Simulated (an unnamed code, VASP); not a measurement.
# Cross-check of C62N between VASP and the unnamed code

Aim: how closely do two programs agree when they are given the same cell, functional and k mesh? Of the first pair: The cell is taken from a series of runs on this material, whose earlier steps may have relaxed, scaled, displaced or heated it; both programs get it as it stands.

Calculated with the unnamed code; plane waves, with VASP 6.6.1 beside it; PBE.

### Step 1. Set-up

The cell holds 63 atoms: 62 C and 1 N. Cell: a = 7.143 Å, b = 7.143 Å, c = 7.143 Å, α = 90.0°, β = 90.0°, γ = 90.0°. It derives from C (C (Fd-3m)). Nearest the centre at fractional (0.500, 0.500, 0.500): N63 at 1.62 Å, C22 at 1.69 Å, C59 at 1.70 Å, C37 at 1.70 Å, C26 at 2.50 Å, C49 at 2.50 Å, C58 at 2.51 Å, C12 at 2.51 Å. The cell carries charge −1.

### Step 2. The unnamed code: single point, PBE, pair 1

The unnamed code runs on its default PAW (the set named soft_2) files.

A single point takes one fixed geometry, so differences don't come from the geometry; what else differs is listed under the comparison.

File input.yaml:

```yaml
crystal:
  lattice:
    - [7.14312472, 0.0, 0.0]
    - [0.0, 7.14312472, 0.0]
    - [0.0, 0.0, 7.14312472]
  atoms:
    - { symbol: C, position: [0.00025154334, -0.00120615081, 0.00017046351] }
    - { symbol: C, position: [0.00130270835, 0.24910402417, 0.25087208111] }
    - { symbol: C, position: [0.25056192317, -0.00015505341, 0.25087202205] }
    - { symbol: C, position: [0.25101973368, 0.2495620474, 0.00057976565] }
    - { symbol: C, position: [0.12555739058, 0.12409955005, 0.12547733989] }
    - { symbol: C, position: [0.12685489494, 0.375646089, 0.37592838647] }
    - { symbol: C, position: [0.37710395927, 0.12539735607, 0.37592830144] }
    - { symbol: C, position: [0.37620025137, 0.37474254367, 0.12624417891] }
    - { symbol: C, position: [0.00129767587, -0.00015983706, 0.49979218467] }
    - { symbol: C, position: [-0.00015766196, 0.24956211782, 0.74940196538] }
    - { symbol: C, position: [0.25101956424, -0.00161556224, 0.74940199502] }
    - { symbol: C, position: [0.25249335719, 0.25103564576, 0.50169241329] }
    - { symbol: C, position: [0.12519078454, 0.12373301358, 0.62541256426] }
    - { symbol: C, position: [0.12519145945, 0.37355123348, 0.87523066077] }
    - { symbol: C, position: [0.37500867084, 0.12373384398, 0.87523042165] }
    - { symbol: "N", position: [0.36989515371, 0.36843729217, 0.63052624894] }
    - { symbol: C, position: [0.00129776724, 0.49917151667, -0.00087667173] }
    - { symbol: C, position: [8.429968e-05, 0.74863266973, 0.25033114776] }
    - { symbol: C, position: [0.25129906144, 0.50183633971, 0.2505029146] }
    - { symbol: C, position: [0.25056194851, 0.74809193943, -0.00088100027] }
    - { symbol: C, position: [0.1238819072, 0.62286785323, 0.12362713774] }
    - { symbol: C, position: [0.12388226638, 0.87533643702, 0.37609614813] }
    - { symbol: C, position: [0.36193393992, 0.63557480395, 0.36338909922] }
    - { symbol: C, position: [0.37549132902, 0.87479983592, 0.12416424109] }
    - { symbol: C, position: [0.00010374603, 0.499071586, 0.49989264827] }
    - { symbol: C, position: [0.00130311617, 0.74809231219, 0.74986048894] }
    - { symbol: C, position: [0.25249381547, 0.49727154245, 0.74792798003] }
    - { symbol: C, position: [0.25129934892, 0.74846110879, 0.49712778116] }
    - { symbol: C, position: [0.12685518301, 0.62303576782, 0.6233180643] }
    - { symbol: C, position: [0.12555769376, 0.8734868869, 0.8748648] }
    - { symbol: C, position: [0.37710432899, 0.62303587142, 0.87356639475] }
    - { symbol: C, position: [0.3762004525, 0.87272002842, 0.62422188237] }
    - { symbol: C, position: [0.50062896906, -0.00015954119, -0.00087674868] }
    - { symbol: C, position: [0.50329434594, 0.2498417073, 0.25050299824] }
    - { symbol: C, position: [0.75009010523, -0.00137353283, 0.25033106931] }
    - { symbol: C, position: [0.74954992991, 0.2491039292, -0.00088111821] }
    - { symbol: C, position: [0.62432550585, 0.12242419967, 0.12362704119] }
    - { symbol: C, position: [0.63703221099, 0.36047690035, 0.36338947723] }
    - { symbol: C, position: [0.87679395036, 0.12242451007, 0.37609598876] }
    - { symbol: C, position: [0.87625765845, 0.37403342003, 0.12416416916] }
    - { symbol: C, position: [0.50052923762, -0.00135392008, 0.49989269565] }
    - { symbol: C, position: [0.498729348, 0.2510360217, 0.74792799049] }
    - { symbol: C, position: [0.74955012167, -0.00015450467, 0.74986042421] }
    - { symbol: C, position: [0.74991892385, 0.24984152621, 0.49712762272] }
    - { symbol: C, position: [0.62449349278, 0.12539748768, 0.6233180221] }
    - { symbol: C, position: [0.62449358024, 0.37564633431, 0.87356648973] }
    - { symbol: C, position: [0.87494482571, 0.12409995083, 0.87486453427] }
    - { symbol: C, position: [0.87417771846, 0.3747427305, 0.62422184173] }
    - { symbol: C, position: [0.50052922521, 0.49907146314, 0.00031802097] }
    - { symbol: C, position: [0.49947937963, 0.74742921306, 0.25153510162] }
    - { symbol: C, position: [0.74888715995, 0.49802145692, 0.25153492719] }
    - { symbol: C, position: [0.75009058582, 0.74863311514, 0.00033804277] }
    - { symbol: C, position: [0.62461329749, 0.62315545272, 0.12585980623] }
    - { symbol: C, position: [0.6246134999, 0.87310440971, 0.37580898068] }
    - { symbol: C, position: [0.87456232631, 0.62315572358, 0.37580872335] }
    - { symbol: C, position: [0.87465602753, 0.87319836826, 0.12576613927] }
    - { symbol: C, position: [0.50329508369, 0.74846142237, 0.74912264734] }
    - { symbol: C, position: [0.74991885721, 0.50183723852, 0.74912268681] }
    - { symbol: C, position: [0.74888757708, 0.74742961563, 0.50094347429] }
    - { symbol: C, position: [0.63703132349, 0.63557366369, 0.63848573379] }
    - { symbol: C, position: [0.62432599468, 0.87533688992, 0.87653985463] }
    - { symbol: C, position: [0.87679415942, 0.62286830727, 0.87653974565] }
    - { symbol: C, position: [0.87625803339, 0.87480019303, 0.62493105231] }
  host:
    repeats: [2, 2, 2]
    atoms:
      - { symbol: C, position: [0.0, 0.0, 0.0] }
      - { symbol: C, position: [0.0, 0.5, 0.5] }
      # ... 6 more atoms of the perfect host
total_charge: -1
basis:
  ecutwfc: 250
  xc_grid: 2
hamiltonian:
  xc: pbe
kpoints:
  mp_grid: { grid: [1, 1, 1] }
magnetization:
  spin_polarized: true
  initial_magnetization: 2
  spin_locking: { lock_magnetization: hard }
scf:
  occupations: { method: fermi_dirac, width: 0.01 }
  max_iter: 80
  n_extra_bands: 16
  lower_state_search: "off"
output:
  forces: true
checkpoint:
  read: "../exc.ground.qm1_M2.run"
  write: "../exc0_qm1_M2.ground.l1.3.run"
  compress: false
  write_wavefunctions: false
  write_every: 100000
```

Launch:

```bash
$ dft run input.yaml --threads 4 --pin off --max-ram 7536MiB --backend cpu --events-out ev --progress --plain --runs-dir out
```

Numbers of over 12 decimals in the logs are rounded to 6 here.

Output:

```text
Warning: the atoms were moved onto the symmetric positions of the space group found under crystal.symmetry.tolerance 1.0e-5 (fractional; no operation is sought that the atoms, as they stand in a round, miss by more than twice it, and no atom is moved by as much as it), and the run uses the moved positions. Before a round's move an operation carried an atom to 2.02e-5 Å from where it should land, the largest such dist [...]
[...]
spin=Collinear: Resta preconditioning applied to the charge; magnetization (m = ρ↑ − ρ↓) channel mixes plain (no charge-response kernel on spin).
SCF iter   2: F=—  HF=-15879.700337 eV  |F-HF|=—  |Δ(HF+E_count)|=   8.64e-3  Δρ=3.37e-3 (↑3.37e-3 ↓2.69e-3)  dr2=6.14e-2  dr2_m=8.32e-3  M=2.000 μB ∫|m|=2.249 μB  β_m=0.62  ethr=5.21e-5  ⟨swp⟩=2.5  Hψ=314  notcnv=0
SCF iter   3: F=—  HF=-15879.696439 eV  |F-HF|=—  |Δ(HF+E_count)|=   3.90e-3  Δρ=3.93e-4 (↑3.93e-4 ↓3.41e-4)  dr2=8.52e-4  dr2_m=1.27e-4  M=2.000 μB ∫|m|=2.253 μB  β_m=0.63  ethr=2.42e-5  ⟨swp⟩=3.5  Hψ=555  notcnv=0
SCF iter   4: F=—  HF=-15879.696500 eV  |F-HF|=—  |Δ(HF+E_count)|=   6.12e-5  Δρ=1.17e-4 (↑1.07e-4 ↓1.17e-4)  dr2=8.10e-5  dr2_m=1.03e-5  M=2.000 μB ∫|m|=2.254 μB  β_m=0.80  ethr=3.35e-7  ⟨swp⟩=2.5  Hψ=547  notcnv=0
SCF iter   5: F=—  HF=-15879.696536 eV  |F-HF|=—  |Δ(HF+E_count)|=   3.57e-5  Δρ=2.25e-5 (↑2.13e-5 ↓2.25e-5)  dr2=5.38e-6  dr2_m=2.93e-7  M=2.000 μB ∫|m|=2.255 μB  β_m=0.84  ethr=3.19e-8  ⟨swp⟩=2.0  Hψ=498  notcnv=0
SCF iter   6: F=—  HF=-15879.696537 eV  |F-HF|=—  |Δ(HF+E_count)|=   1.09e-6  Δρ=5.75e-6 (↑5.75e-6 ↓5.69e-6)  dr2=3.56e-7  dr2_m=1.67e-8  M=2.000 μB ∫|m|=2.255 μB  β_m=0.92  ethr=2.12e-9  ⟨swp⟩=2.0  Hψ=540  notcnv=0
SCF iter   7: F=-15879.696537 eV  HF=-15879.696537 eV  |F-HF|=3.02e-9  |Δ(HF+E_count)|=   1.46e-7  Δρ=1.54e-6 (↑1.44e-6 ↓1.54e-6)  dr2=2.47e-8  dr2_m=8.17e-10  M=2.000 μB ∫|m|=2.255 μB  ethr=3.94e-11  ⟨swp⟩=4.0  Hψ=851  notcnv=0
SCF 1 converged in 7 iterations: F = -15879.696537 eV  dr2 = 2.47e-8
  greatest PAW one-centre occupation: 0.783 electrons in one spin orbital (limit 2), on the N atom at site 15 (counted from 0), in its partial waves of l = 0
SCF converged after 7 iterations
Stability checked in part: among states of this total moment the steps that led to this state did not find it unstable. No probe was made; neither looks for a lower state of another moment (fixed_total_moment; see scf.lower_state_search)
Magnetization: 2.0000 μB (128.0000 up, 126.0000 down)
Absolute magnetization: 2.2559 μB (∫|ρ↑−ρ↓|, with the PAW one-centre terms)
Spin contamination: 0.0097 ħ² per cell (⟨S²⟩ above its minimum at these occupations)
Per-site moments (μB) at R_I (Å): [(0.00123472, 0.639507), (-0.00106626, 0.637360), (-0.00106626, 0.637360), (-0.000832298, 0.638240), (0.00169063, 0.637360), (0.00589715, 0.636526), (0.00589715, 0.636526), (0.00869577, 0.637248), (0.010720, 0.630785), (-0.000832298, 0.638240), (-0.000832298, 0.638240), (0.000389499, 0.619225), (0.00319384, 0.635247), (0.00319384, 0.635247), (0.00319384, 0.635247), (0.0049904, 0.6192 [...]
Free energy (F): -15879.696537 eV
Harris-Foulkes:  -15879.696537 eV  (|F-HF|=3.02e-9)
Internal energy: -15879.696537 eV  (E = F + TS)
E sigma→0 (E₀):  -15879.696537 eV
Fermi energy:    15.392169 (↑ 16.030327, ↓ 15.188352) eV
--- Per-component energies (eV) ---
  E_band       = 1043.163149
  E_kinetic    = 5929.485443
  E_local      = -4119.875366  (includes V_loc(G=0)·N_el)
  E_nonlocal   = 1593.370146
  E_hartree    = 950.859305
  E_xc         = -3113.334173
  E_vxc        = -3868.790802  (∫ρ·V_xc dr)
  E_paw        = -6244.335391  (= ΣΔE_a)
  E_vpaw       = -392.754495  (= ΣTr[D̂ρ^β])
  E_aug_tail   = 0.010188  (compensation charges beyond the density's cutoff)
  E_ewald      = -10875.876689
  E_smearing   = -0.000000  (= −TS)
  E_closure    = 0.000000  (closes the sum)
  E_deformation_potential = -21.108035  (in the stress; not in F)
  Σ components = -15879.696537   (vs F -15879.696537, Δ=0.00e0)
--- Forces (eV/Å), atoms counted from 1 ---
  atom   1  C     -0.04325437    -0.04325437     0.04325437
  atom   2  C     -0.07627520    -0.03831302    -0.03791447
  atom   3  C     -0.03831302    -0.07627520    -0.03791447
  atom   4  C     -0.08057934    -0.08057934     0.00286295
  atom   5  C      0.09155932     0.09155932    -0.04129618
  atom   6  C      0.09692794     0.04287250     0.01572493
  atom   7  C      0.04287250     0.09692794     0.01572493
  atom   8  C      0.02277560     0.02277560    -0.09857666
  atom   9  C     -0.21575920    -0.21575920     0.36843642
  atom  10  C     -0.00286295    -0.08057934     0.08057934
  atom  11  C     -0.08057934    -0.00286295     0.08057934
  atom  12  C     -0.19345138    -0.19345138     0.70825176
  atom  13  C      0.10136961     0.10136961    -0.40320244
  atom  14  C      0.10136961     0.40320244    -0.10136961
  atom  15  C      0.40320244     0.10136961    -0.10136961
  atom  16  N     -0.16669138    -0.16669138     0.16669138
  atom  17  C     -0.21575920    -0.36843642     0.21575920
  atom  18  C     -0.16408122    -0.05684515     0.05684515
  atom  19  C     -0.07185308    -0.60679898     0.07026966
  atom  20  C     -0.03831302     0.03791447     0.07627520
  atom  21  C      0.16241636     0.31271320    -0.06762754
  atom  22  C      0.16241636     0.06762754    -0.31271320
  atom  23  C      1.31070629    -0.06555247     0.06555247
  atom  24  C      0.31639662     0.12957478    -0.12957478
[...]
atom  56  C      0.15019313     0.15019313    -0.15019313
  atom  57  C     -0.60679898    -0.07026966     0.07185308
  atom  58  C     -0.07026966    -0.60679898     0.07185308
  atom  59  C      0.22196728     0.22196728     0.47299612
  atom  60  C     -0.06555247    -0.06555247    -1.31070629
  atom  61  C      0.31271320     0.06762754    -0.16241636
  atom  62  C      0.06762754     0.31271320    -0.16241636
  atom  63  C      0.12957478     0.12957478    -0.31639662
  max |Σ_I F_I| component: 6.62e-5 eV/Å
```

Wall time 2.6 s (4 threads of AMD EPYC 7R43 (Zen 3), shared host); peak memory 0.48 GiB.

The column dr2 measures how far the density is from self-consistency, as an energy; F and HF (Harris–Foulkes) agree once it is small.

### Step 3. VASP: single point, PBE, pair 1

The same cell, functional, mesh and smearing now go to VASP, with its own data sets.

Lines of VASP's logs that name or quote its potential files are left out.

File INCAR:

```
SYSTEM = C62N
PREC = Accurate
ENCUT = 520
EDIFF = 1E-06
NELM = 200
ISMEAR = -1
SIGMA = 0.01
LREAL = Auto
ALGO = Normal
GGA = PE
NELECT = 254
NBANDS = 176
ISPIN = 2
MAGMOM = 0 -0 -0 -0 0 0.01 0.01 0.01 0.01 -0 -0 0 0 0 0 0.01 -0 -0 -0 0.02 0.02 0.24 0.02 -0 -0 0 -0 0.01 0 0.01 0.01 0.01 -0 -0 -0 0.02 0.24 0.02 0.02 -0 0 -0 -0 0.01 0.01 0 0.01 -0 -0.01 -0.01 -0 0.01 0.01 0.01 0 -0 -0 -0.01 0.24 0.02 0.02 0.02 0
LORBIT = 11
LWAVE = .FALSE.
LCHARG = .FALSE.
ISIF = 2
NUPDOWN = 2
LASPH = .TRUE.
GGA_COMPAT = .FALSE.
NCORE = 2
```

File POSCAR:

```
C62N
1.0
    7.1431247189      0.0000000000      0.0000000000
    0.0000000000      7.1431247189      0.0000000000
    0.0000000000      0.0000000000      7.1431247189
C N
62 1
Direct
    0.0002513977      0.9987935362      0.0001700049
    0.0013028189      0.2491037119      0.2508716146
    0.2505615734      0.9998449573      0.2508716146
    0.2510196718      0.2495618103      0.0005793112
    0.1255572965      0.1240994350      0.1254768570
    0.1268550942      0.3756459974      0.3759279772
    0.3771038589      0.1253972327      0.3759279772
    0.3762001304      0.3747422689      0.1262437919
    0.0012980022      0.9998401407      0.4997922142
    0.9998420914      0.2495618103      0.7494017308
    0.2510196718      0.9983842299      0.7494017308
    0.2524935663      0.2510357048      0.5016921555
    0.1251910912      0.1237332297      0.6254125346
    0.1251910912      0.3735510065      0.8752303114
    0.3750088680      0.1237332297      0.8752303114
    0.0012980022      0.4991713269      0.9991234004
    0.0000839961      0.7486326030      0.2503309381
    0.2512991397      0.5018364938      0.2505025813
    0.2505615734      0.7480919265      0.9991185838
    0.1238819686      0.6228678139      0.1236271049
    0.1238819686      0.8753364362      0.3760957272
    0.3619347902      0.6355741308      0.3633894103
    0.3754909869      0.8747997783      0.1241637628
    0.0001036897      0.4990712545      0.4998922866
    0.0013028189      0.7480919265      0.7498598292
    0.2524935663      0.4972713856      0.7479278363
    0.2512991397      0.7484609598      0.4971270473
    0.1268550942      0.6230355639      0.6233175437
    0.1255572965      0.8734866841      0.8748641061
    0.3771038589      0.6230355639      0.8735663084
    0.3762001304      0.8727197492      0.6242212722
    0.5006291884      0.9998401407      0.9991234004
    0.5032943554      0.2498412781      0.2505025813
    0.7500904645      0.9986261346      0.2503309381
    0.7495497880      0.2491037119      0.9991185838
    0.6243256754      0.1224241071      0.1236271049
    0.6370319923      0.3604769287      0.3633894103
    0.8767942977      0.1224241071      0.3760957272
    0.8762576398      0.3740331254      0.1241637628
    0.5005291160      0.9986458282      0.4998922866
    0.4987292471      0.2510357048      0.7479278363
    0.7495497880      0.9998449573      0.7498598292
    0.7499188213      0.2498412781      0.4971270473
    0.6244934254      0.1253972327      0.6233175437
    0.6244934254      0.3756459974      0.8735663084
    0.8749445456      0.1240994350      0.8748641061
    0.8741776107      0.3747422689      0.6242212722
    0.5005291160      0.4990712545      0.0003177129
    0.4994788754      0.7474291494      0.2515343917
    0.7488870109      0.4980210139      0.2515343917
    0.7500904645      0.7486326030      0.0003374065
    0.6246131330      0.6231552715      0.1258593380
    0.6246131330      0.8731042031      0.3758082696
    0.8745620646      0.6231552715      0.3758082696
    0.8746558402      0.8731979787      0.1257655624
    0.5032943554      0.7484609598      0.7491222630
    0.7499188213      0.5018364938      0.7491222630
    0.7488870109      0.7474291494      0.5009425272
    0.6370319923      0.6355741308      0.6384866124
    0.6243256754      0.8753364362      0.8765394340
    0.8767942977      0.6228678139      0.8765394340
    0.8762576398      0.8747997783      0.6249304157
    0.3698951537      0.3684372922      0.6305262489
```

File KPOINTS:

```
Automatic mesh
0
Gamma
1 1 1
0 0 0
```

The projector-augmented-wave data sets are C and N (PBE family, release 64).

Launch:

```bash
$ mpirun -np 8 vasp_gam
```

Output:

```text
[banner, memory and clock lines left out]
running    8 mpi-ranks, on    1 nodes
[...]
LDA part: xc-table for (Slater+PW92), standard interpolation
 POSCAR, INCAR and KPOINTS ok, starting setup
[...]
entering main loop
       N       E                     dE             d eps       ncg     rms          rms(c)
DAV:   1     0.189525747939E+04    0.18953E+04   -0.15452E+05   704   0.150E+03
DAV:   2    -0.390923551333E+03   -0.22862E+04   -0.21147E+04   944   0.345E+02
DAV:   3    -0.567267815302E+03   -0.17634E+03   -0.17368E+03   872   0.917E+01
DAV:   4    -0.571445388744E+03   -0.41776E+01   -0.41547E+01   872   0.152E+01
DAV:   5    -0.571546202984E+03   -0.10081E+00   -0.10061E+00   888   0.221E+00BRMIX: very serious problems
 the old and the new charge density differ
 old charge density:   253.00000 new  254.00000
    0.321E+01
DAV:   6    -0.555078643026E+03    0.16468E+02   -0.14379E+01   816   0.882E+00    0.189E+01
DAV:   7    -0.549781309768E+03    0.52973E+01   -0.14521E+01   832   0.861E+00    0.546E+00
DAV:   8    -0.549925023358E+03   -0.14371E+00   -0.70815E-01   864   0.217E+00    0.286E+00
DAV:   9    -0.549930442002E+03   -0.54186E-02   -0.93588E-02   888   0.987E-01    0.911E-01
[...]
DAV:  15    -0.549931471793E+03   -0.96118E-05   -0.87661E-06   832   0.901E-03    0.540E-03
DAV:  16    -0.549931472848E+03   -0.10548E-05   -0.19496E-06   568   0.406E-03    0.216E-03
DAV:  17    -0.549931473041E+03   -0.19304E-06   -0.18783E-07   448   0.143E-03
   1 F= -.54993147E+03 E0= -.54993147E+03  d E =-.692877E-14  mag=     2.0000
```

Parts of OUTCAR (step 3):

```text
  FREE ENERGIE OF THE ION-ELECTRON SYSTEM (eV)
  ---------------------------------------------------
  free  energy   TOTEN  =      -549.9314730409 eV

  energy  without entropy=     -549.9314730409  energy(sigma->0) =     -549.93147304

 magnetization (x)
# of ion       s       p       d       tot
------------------------------------------
    1        0.000   0.001   0.000   0.001
    2       -0.000  -0.001   0.000  -0.002
    3       -0.000  -0.001   0.000  -0.002
    4       -0.000  -0.001   0.000  -0.001
    5        0.000   0.002   0.000   0.002
    6        0.001   0.007   0.000   0.008
    7        0.001   0.007   0.000   0.008
    8        0.000   0.011   0.000   0.012
    9       -0.000   0.013   0.000   0.012
   10       -0.000  -0.001   0.000  -0.001
   11       -0.000  -0.001   0.000  -0.001
   12       -0.000   0.000   0.000   0.000
   13        0.000   0.004   0.000   0.004
[...]
--------------------------------------------------
tot          0.123   1.159   0.000   1.282

[... 1 further part left out ...]
```

The run ends at a pressure of 9.49 GPa, with forces up to 1.2 eV/Å.

### Step 4. Side by side

Known differences besides the potentials themselves: VASP starts from the moments at which the unnamed code ended; the cutoff is 250 eV in the unnamed code and 520 eV in VASP (PREC = Accurate, projectors in real space); site moments are counted in spheres of each program's own size. Total energies have different zeros and are not compared.

Compared:

```
                             quantity  unnamed  VASP  difference
total moment, fixed by the input (μB)    2.00  2.00        0.00
                   moment on C22 (μB)    0.24  0.32       -0.09
                   moment on C37 (μB)    0.24  0.32       -0.09
                   moment on C59 (μB)    0.24  0.32       -0.09
```

Forces on 7 of the 63 atoms, those with the largest forces and the largest differences (eV/Å; atoms numbered as in POSCAR):

```
atom         unnamed x, y, z           VASP x, y, z
 C12   -0.193, -0.193, 0.708  -0.026, -0.026, 0.860
 C22    1.311, -0.066, 0.066   1.063, 0.194, -0.194
 C26   -0.193, -0.708, 0.193  -0.026, -0.860, 0.026
 C37    -0.066, 1.311, 0.066   0.194, 1.063, -0.194
 C41   -0.708, -0.193, 0.193  -0.860, -0.026, 0.026
 C59  -0.066, -0.066, -1.311   0.194, 0.194, -1.063
 N63   -0.167, -0.167, 0.167  -0.691, -0.691, 0.691
```

The forces differ by 102 meV/Å r.m.s., which is 39.2 % of the r.m.s. force of 0.259 eV/Å (both taken over all components). The cell carries a charge of -1 e against a uniform background, so its pressure also hangs on how the neutralising background is counted, and in a defect's cell a gap may be the spacing between its levels.

(Part 1 of 3 ends here.)

[Lines on the potential files, build, host, timing and source positions are cut from VASP's logs without a mark.]

[Logs are printed without paths, hosts, clocks, repeated set-up lines and the standing remarks that a program may print on its own settings, such as how far it seeks lower states.]

[Hosts, paths, dates, database ids (printed as entryN), source tags and the programs' standing remarks are cut or masked in the printed files.]

[VASP runs that did not converge can be left out without a line of their own.]
